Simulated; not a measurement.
Level of theory: DFT PBE, scalar-relativistic, plane waves, PAW. Cutoff 420 eV, Γ-centred meshes of about 0.25 Å⁻¹ or finer for metals and 0.3 Å⁻¹ for insulators (2π included), Gaussian smearing. No spin polarisation.

These are static total energies at zero pressure.

Compare these two cells of Si2Ge, each relaxed at this level.

A.

```
CELL_PARAMETERS angstrom
3.92812 0.00000 0.00000
-1.96406 3.40185 0.00000
0.00000 0.00000 9.61937
ATOMIC_POSITIONS crystal
Si 0.00000 0.00000 0.87747
Si 0.00000 0.00000 0.12253
Si 0.33333 0.66667 0.53947
Si 0.66667 0.33333 0.46053
Ge 0.33333 0.66667 0.79194
Ge 0.66667 0.33333 0.20806
```

B.

```
CELL_PARAMETERS angstrom
-1.96355 5.89356 2.77949
1.96355 -5.89356 2.77949
1.96355 5.89356 -2.77949
ATOMIC_POSITIONS crystal
Si 0.20887 0.12889 0.07998
Si 0.79113 0.87111 0.92002
Si 0.54890 0.12889 0.42002
Si 0.45110 0.87111 0.57998
Ge 0.13330 0.88330 0.25000
Ge 0.86670 0.11670 0.75000
```

Task: Which placement of the atoms is lower in energy, and by how much?

Result: B is lower, by 5 meV/atom. The two share one framework of sites and differ in which element sits where. A has Si and Ge ordered on diamond sites, space group P-3m1 (No. 164), 21.4 Å³/atom and a gap of 0.59 eV on its mesh; B has Si and Ge ordered on diamond sites, space group Imma (No. 74), 21.4 Å³/atom and a gap of 0.49 eV. Counting Ge atoms around Si (those within 1.25 times the shortest such distance or 1.15 times the sum of covalent radii; a slash parts the counts of unlike sites), A has Si 1/3 and B has Si 1. In A, Si on its first site is surrounded by 1 Si at 2.36 Å and 3 Ge at 2.41 Å; Si on its second site has 3 Si at 2.39 Å and 1 Ge at 2.43 Å; around Ge lie 4 Si at 2.41–2.43 Å. In B, Si is surrounded by 3 Si at 2.37–2.38 Å and 1 Ge at 2.42 Å; Ge has 2 Si at 2.42 Å and 2 Ge at 2.46 Å. Both come from trial cells of a structure search.

Kohn–Sham gaps at this level usually fall short of measured ones. Cells relaxed within their symmetry can be saddle points.

Of two of the runs behind this (PBE cell relaxation; inputs of 6 atoms), the shorter took 15 s of wall time and the longer 1.9 min, on one thread of Intel Xeon 6975P-C (Granite Rapids). Launch command: `dft run input.yaml --threads 1 --pin off --max-ram 2560MiB --backend cpu --events-out ev --progress --plain --runs-dir out`. The hosts were shared, so the times are rough. The program was a development build.
